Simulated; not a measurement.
LaAs: the change of pressure and energy above zero pressure cell with volume per atom

All results are calculated. Plane-wave density functional theory, PAW datasets, Gaussian smearing 0.05 eV: one cell with all forces under 0.002 eV/angstrom; stress (xx yy zz yz xz xy) and pressure positive in compression; spin moments; energy counted from the lowest of this functional's runs near zero pressure.

Cell of the first row (space group Fm-3m, No. 225):
```
LaAs
1.0
      0.0000     2.9929     2.9929
      2.9929     0.0000     2.9929
      2.9929     2.9929     0.0000
La As
1 1
Direct
  0.50000 0.50000 0.50000
  0.00000 0.00000 0.00000
```

Settings of every row: functional LDA; exact exchange fraction 0; fraction rule fixed; exchange screening 0 Å⁻¹; dispersion none; spin treatment none; moment partition spheres; spin axis none; wave cutoff 420 eV; k mesh 6x6x6; SCF start atoms; lower state search light; symmetry use detected.

Atom first moment, atom hubbard u: 0 on all atoms.

Limits: no spin-orbit coupling, which matters for these elements.

| row | volume per atom (Å³) | pressure (GPa) | energy above zero pressure cell (meV per atom) |
| --- | --- | --- | --- |
| 1 | 26.809 | 3.31 | 11.48 |
| 2 | 27.367 | 1.59 | 2.79 |
| 3 | 27.926 | 0 | 0 |
| 4 | 28.333 | -1.08 | 1.39 |
| 5 | 28.484 | ? | ? |
| 6 | 28.723 | -2.03 | 5.19 |
| 7 | 29.043 | -2.77 | 9.99 |

Question: what pressure and energy above zero pressure cell should row 5 give?

Worked fit of pressure. Take u = (V_r/V)^(2/3) − 1 with V_r = 28.13 Å³ an atom, which is twice the finite (Eulerian) strain; such expansions in the strain, on which the Birch-Murnaghan equation of state is built, carry the rest volume and the bulk modulus. The shown rows have u = 0.03259, 0.0185, 0.00486, -0.00478, -0.01381, -0.02107. Least squares give pressure = −0.546 + 110.7 × u + 237.5 × u² GPa; a straight line predicts inner rows, each left out in turn, worse (root mean square 0.069 against 0.0094 GPa). The rows lie off it by 0.00, 0.01, 0.00, -0.01, 0.00, 0.00. The pressure vanishes at u = 0.0049, or V = 27.93 Å³ an atom, and there the bulk modulus at fixed shape and fractions is B = −V dP/dV = (2/3)(1 + u) dP/du = 75.7 GPa. The withheld row has u = -0.0083, so the fit gives −0.546 + 110.7 × (-0.0083) + 237.5 × (-0.0083)² = -1.45 GPa.

The calculation gave -1.46 GPa. The fit lies 0.01 GPa (0.16 % of the column's range) above it, one unit of the last digit.

Worked fit of energy above zero pressure cell. Take u = (V_r/V)^(2/3) − 1 with V_r = 28.13 Å³ an atom, which is twice the finite (Eulerian) strain; such expansions in the strain, on which the Birch-Murnaghan equation of state is built, carry the rest volume and the bulk modulus. The shown rows have u = 0.03259, 0.0185, 0.00486, -0.00478, -0.01381, -0.02107. Least squares give energy above zero pressure cell = 0.356 − 143.86 × u + 14886.4 × u² meV per atom; a straight line predicts inner rows, each left out in turn, worse (root mean square 4.3 against 0.01 meV per atom). The rows lie off it by 0.00, 0.00, -0.01, 0.01, 0.01, -0.01. Its lowest point lies at u = 0.0048, or V = 27.93 Å³ an atom, and the curvature there gives the bulk modulus at fixed shape and fractions, B = (4/9)(1 + u)² E″(u)/V = 76.6 GPa. The withheld row has u = -0.0083, so the fit gives 0.356 − 143.86 × (-0.0083) + 14886.4 × (-0.0083)² = 2.58 meV per atom.

The calculation gave 2.59 meV per atom. The fit lies 0.01 meV per atom (0.087 % of the column's range) below it, one unit of the last digit.

Run times: 7 timed runs behind this (LDA single point; inputs of 2 atoms) needed 0.38 to 0.39 s of wall time each (median 0.39 s), on 4 threads of Intel Xeon Platinum 8488C (Sapphire Rapids). Launch command: `dft run input.yaml --threads 4 --pin off --max-ram 6144MiB --backend cpu --events-out ev --progress --plain --runs-dir out`. The hosts were shared, and the program was a development build.
